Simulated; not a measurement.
Theory: DFT PBE, scalar-relativistic, plane waves, PAW. All cells share a 420 eV cutoff and Γ-centred k meshes spaced at most about 0.3 Å⁻¹ (2π included). No spin polarisation.

Temperature and zero-point effects are left out.

Two relaxed structures of HfTi3O8:

A.

```
Hf Ti O
1.0
     4.67419    0.00000    0.00000
     0.00000    5.63552    0.00000
    -0.06512    0.00000    5.00662
Hf Ti O
1 3 8
Direct
  0.50000 0.57249 0.00000
  0.00000 0.42614 0.50000
  0.50000 0.93685 0.50000
  0.00000 0.07671 0.00000
  0.26510 0.63434 0.65312
  0.73490 0.63434 0.34688
  0.27080 0.87360 0.17070
  0.72920 0.87360 0.82930
  0.21126 0.35710 0.17879
  0.78874 0.35710 0.82121
  0.23675 0.12887 0.67605
  0.76325 0.12887 0.32395
```

B.

```
Hf Ti O
1.0
     3.85831    0.00000    0.00000
     0.00000    3.85831    0.00000
     0.00000    0.00000    9.93748
Hf Ti O
1 3 8
Direct
  0.50000 0.50000 0.50000
  0.00000 0.00000 0.00000
  0.00000 0.50000 0.23766
  0.50000 0.00000 0.76234
  0.00000 0.00000 0.19940
  0.50000 0.50000 0.72001
  0.00000 0.50000 0.43997
  0.50000 0.00000 0.96088
  0.00000 0.50000 0.03912
  0.50000 0.00000 0.56003
  0.00000 0.00000 0.80060
  0.50000 0.50000 0.27999
```

Question: Which is lower in energy, and by how much?

Answer: B is lower, by 17 meV/atom. A has space group P2 (No. 3), 11.0 Å³/atom and a gap of 2.70 eV on its mesh; B has Hf and Ti ordered on anatase sites, space group P-4m2 (No. 115), 12.3 Å³/atom and a gap of 2.09 eV. Counting O atoms around Hf and Ti (those within 1.25 times the shortest such distance or 1.15 times the sum of covalent radii, 1.27 where that leaves under three; a plus sign parts nearer from farther groups; a slash parts the counts of unlike sites), A has Hf 6, Ti 4+2/6 and B has Hf 6, Ti 6. The lower one is the more open, so pressure narrows the difference. Origin: A, invented, then shaken at random and relaxed again; B, invented. Shaken at random and relaxed again, B came back. Checks on A: phonons real on a 2×1×1 q mesh, imaginary between its points (to 120i cm⁻¹, which can come from the interpolation). Checks on B: imaginary modes on a 2×2×1 q mesh (to 123i cm⁻¹).

Spin–orbit coupling, which can matter for Hf, is left out. Kohn–Sham gaps at this level usually fall short of measured ones. Cells without such a test can be saddle points.
